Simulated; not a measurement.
In BaO (rock salt type) the Ba atom of the primitive cell, with all its periodic images, is moved by 0.06 Å along [111].

```yaml
crystal:
  lattice:
    - [0.00000, 2.79500, 2.79500]
    - [2.79500, 0.00000, 2.79500]
    - [2.79500, 2.79500, 0.00000]
  atoms:
    - { symbol: Ba, position: [0.00620, 0.00620, 0.00620] }
    - { symbol: O, position: [0.50000, 0.50000, 0.50000] }
```
Lattice in Å, positions in fractions of it.

Computed with PBE0, plane waves, PAW datasets (earlier set, tuned by hand) in a development build.

Cutoff 930 eV; exchange singularity: truncated; k-mesh 4×4×4 Γ-centred; Fermi–Dirac smearing of 0.05 eV; no spin polarisation; no spin–orbit coupling.

Q: What force results?

A: The force on it along the displacement is -0.0180 eV/Å, a force constant of 0.30 eV/Å². The cell stands under a pressure of -2.2 GPa, which shifts the constant from its value at the relaxed volume.

```json
{"atom": "Ba1", "Fx (eV/Å)": "-0.0104", "Fy (eV/Å)": "-0.0104", "Fz (eV/Å)": "-0.0104"}
{"atom": "O2", "Fx (eV/Å)": "0.0103", "Fy (eV/Å)": "0.0103", "Fz (eV/Å)": "0.0103"}
```
